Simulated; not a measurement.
The elements of this relaxed trial crystal are hidden behind letters.

```
lattice vectors (Å)
   3.4992    0.0000    0.0000
  -1.7496    3.0304    0.0000
   0.0000    0.0000   14.3726
fractional positions
X 0.0000 0.0000 0.5000
Z 0.6667 0.3333 0.6279
Z 0.3333 0.6667 0.3721
Z 0.6667 0.3333 0.1879
Z 0.0000 0.0000 0.0000
Z 0.3333 0.6667 0.8121
```

Theory: DFT PBE, scalar-relativistic, plane waves, PAW. The final run on the 6-atom cell used 420 eV, a Γ-centred 12×12×4 mesh, 0.10 eV smearing and no spin polarisation.

* Space group: P-3m1 (No. 164)
* Conventional cell: a = 3.499 Å, c = 14.373 Å
* Volume per atom: 25.40 Å³
* Density: 7.16 g/cm³
* Energy over the elements: +0.10 eV/atom
* Gap on the 12×12×4 mesh of the 6-atom cell: 0 eV (a metal)

Energies are uncorrected and count from the elements' standard states at the same level.

Question: X is a d-block element of period 4 and Z is a p-block element of period 5. Which elements are they?

Answer: X = Cu, Z = Sn, so the formula is CuSn5. Density times volume gives a mean mass of 7.16 × 25.40/1.6605 = 109.5 u per atom, and this set has 109.5 u. Cu is surrounded by 6 Sn at 2.73 Å; Sn on a site of symmetry 3m has 3 Cu at 2.73 Å and 9 Sn at 3.33–3.50 Å; Sn on a second site of symmetry 3m has 12 Sn at 3.33–3.50 Å; 1 more site not described. Other sets within the hints have nearly the same mass, so mass alone doesn't settle it; this one was computed.

A structure relaxed within its symmetry needn't be a true minimum.

Wall time of the runs with 6 atoms in the input, where recorded: PBE single point, 3.4 s; PBE cell relaxation (3 runs), 24 s to 5.1 min each. They ran on one thread of Arm Neoverse V2. Launch command: `dft run input.yaml --threads 1 --pin off --max-ram 2560MiB --backend cpu --events-out ev --progress --plain --runs-dir out`. Each time covers all that its run computed. The hosts were shared with other jobs. The program was a development build.
